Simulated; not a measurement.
# WP2 (CdI2 type): equation of state

The task here is to estimate one member of a computed series from the others.

Method: DFT PBE, scalar-relativistic, plane waves, PAW.

1 further run of the same task is left out (it didn't finish). Runs told in other sessions of the task aren't counted.

## The starting structure

Symmetry: P-3m1, No. 164, trigonal system. The conventional cell has a = 3.137 Å, b = 3.137 Å, c = 5.234 Å, α = 90.00°, β = 90.00°, γ = 120.00°. W (site symmetry -3m) has 6 P at 2.47 Å in its first shell of neighbours. P (site symmetry 3m) is surrounded by 3 W at 2.47 Å and 3 P at 2.61 Å.

Coordinates:

```xyz
3
Lattice="3.1365 0.0000 0.0000 -1.5683 2.7163 0.0000 0.0000 0.0000 5.2337" Properties=species:S:1:pos:R:3 pbc="T T T"
W     0.0000    0.0000    0.0000
P     0.0000    1.8109    1.6788
P     1.5683    0.9054    3.5549
```

This cell comes from an earlier session at PBE: 14.863 Å³/atom at 0.00 GPa, on a 12×12×8 mesh.

Volume factors to run: 0.980, 1.020, 0.960, 1.040, 1.070, 1.100, 0.945.

The first run:

input.yaml reads:

```yaml
crystal:
  lattice:
    - [3.1154572693, 0.0, 0.0]
    - [-1.5577286346, 2.6980651397, 0.0]
    - [0.0, 0.0, 5.1985350043]
  atoms:
    - { symbol: W, position: [0.0, 0.0, 0.0] }
    - { symbol: P, position: [0.3333333333, 0.6666666667, 0.3207620129] }
    - { symbol: P, position: [0.6666666667, 0.3333333333, 0.6792379871] }
basis:
  ecutwfc: 420
  ecutrho_ratio: 4
kpoints:
  mp_grid: { grid: [12, 12, 8] }
hamiltonian:
  xc: pbe
scf:
  occupations: { method: gaussian, width: 0.05 }
output:
  forces: true
  stress: true
  eigenvalues: true
relax:
  f_tol: 0.01
  max_steps: 40
  cell: { stress_tol: 0.1, fix: [volume] }
```

Launch:

```sh
$ dft run input.yaml --threads 2 --pin off --max-ram 2662MiB --backend cpu --events-out ev --progress --plain --runs-dir out
```

Steps of the session up to this table: Volume × 0.980; Volume × 1.020; At 0.960 of the relaxed volume; At 1.040 of the relaxed volume; At 1.070 of the relaxed volume; At 1.100 of the relaxed volume; At 0.945 of the relaxed volume.

One table of the session follows, with a row left open; its other results are not shown here.

It belongs to the step «The fit». 

| volume (Å³/atom) | energy (meV/atom) | pressure (GPa) |
| --- | --- | --- |
| 14.046 | 18.97 | 7.98 |
| 14.269 | 9.70 | 5.46 |
| 14.566 | 2.30 | 2.56 |
| 14.863 | 0.00 | 0.00 |
| 15.160 | ? | ? |
| 15.458 | 7.65 | -3.88 |
| 15.903 | 21.51 | -5.93 |
| 16.349 | 39.81 | -7.12 |

Estimate the missing values for volume (Å³/atom) = 15.160.

Worked estimate for «energy (meV/atom)». A straight line through the neighbours (14.863, 0.00) and (15.458, 7.65) gives 0.00 + (7.65 − 0.00) × (15.160 − 14.863) / (15.458 − 14.863) = 3.82; a parabola fitted to 4 rows on both sides gives 2.13.

The run gave: energy (meV/atom): 2.05; pressure (GPa): -2.13. In «energy (meV/atom)» the line misses by +1.77 and the parabola by +0.08.

Wall time of the runs with 3 atoms in the input, where recorded: PBE fixed-volume relaxation (7 runs), 14 to 16 s each; PBE single point, 22 s. They ran on 2 threads of Arm Neoverse V1. The times give a sense of scale, and aren't a controlled comparison. The hosts were shared with other jobs. The program was a development build.
